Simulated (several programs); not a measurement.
# ZnBrI (Janus 2H monolayer) from semi-empirical methods to plane-wave DFT

ZnBrI as a Janus 2H monolayer, relaxed with r2SCAN in the unnamed code, was computed with several methods. The sheet's in-plane cell has a = 3.833 Å, b = 3.833 Å (γ = 120.0°), and its outermost atoms lie 3.42 Å apart along the normal. Zn has 3 Br at 2.73 Å and 3 I at 2.86 Å; Br has 3 Zn at 2.73 Å; I has 3 Zn at 2.86 Å. Note: simulated data, non-magnetic, for a generated structure that need not be the stable one.

```cif
data_structure
_symmetry_space_group_name_H-M 'P 1'
_symmetry_Int_Tables_number 1
_cell_length_a 3.8329
_cell_length_b 3.8329
_cell_length_c 30.1968
_cell_angle_alpha 90.000
_cell_angle_beta 90.000
_cell_angle_gamma 120.000
_cell_volume 384.18
loop_
_atom_site_label
_atom_site_type_symbol
_atom_site_fract_x
_atom_site_fract_y
_atom_site_fract_z
_atom_site_occupancy
Zn1 Zn 0.33333 0.66667 0.30045 1
Br1 Br 0.66667 0.33333 0.35341 1
I1 I 0.66667 0.33333 0.24028 1
```
The sheet repeats along a and b alone.

Gaps and times are for a single point on this cell. Times are rough, from shared hosts (Arm Neoverse V2), and each method has its own mesh and cell size. PM6 (MOPAC), PM7 (MOPAC), GFN1-xTB (tblite), GFN2-xTB (tblite) treat a cluster of cells at its zone centre, which samples few k points: where these miss a band edge, the gap comes out too large for that reason alone. Gaps from k meshes are read at a limited set of points (mesh, symmetry points, PBE's band edges), so each method's own least gap may be somewhat smaller. xTB and the PM methods were fitted mostly to molecules, and can miss a solid's gap by electronvolts. Minimal bases can be far off for gaps. Times of the plane-wave rungs are withheld (a dash), since they come from other jobs, hosts and meshes; the meshes of hybrids and Hartree-Fock don't converge their gaps to the digits shown. GLLB-SC's gap includes the derivative discontinuity. d marks a direct gap, i an indirect one (no mark: not told apart), a dash a value that wasn't computed or didn't pass its checks.

```
                          method              kind  gap (eV)  atoms computed  processor time
                     PM7 (MOPAC)    semi-empirical      8.29         cluster               –
                     PM6 (MOPAC)    semi-empirical      5.26         cluster               –
               GFN1-xTB (tblite)     tight binding      2.35         cluster               –
               GFN2-xTB (tblite)     tight binding      2.78         cluster               –
light PBE (260 eV, its own mesh)  light plane-wave    1.47 i               3             5 s
          PBE/single zeta (GPAW)       small basis    1.81 d               3               –
                             PBE         semilocal    1.45 i               3               –
                             LDA         semilocal    1.30 i               3               –
                          r2SCAN         semilocal    1.86 i               3               –
                  GLLB-SC (GPAW)   model potential      2.24               3               –
                         PBE+SOC         semilocal    1.09 i               3               –
                           HSE06            hybrid    2.41 i               3               –
                            PBE0            hybrid    3.10 i               3               –
                         r2SCANh            hybrid    2.46 i               3               –
                         r2SCAN0            hybrid    3.37 i               3               –
                       HSE06+SOC            hybrid    2.00 i               3               –
```

Against HSE06 (2.41 eV) the nearest gap at the points sampled is that of r2SCANh (+0.05 eV) and the farthest that of PM7 (MOPAC) (+5.88 eV). HSE06 is only a yardstick of convenience, and nearness to it can be luck.

Only the rows marked +SOC include spin-orbit coupling.
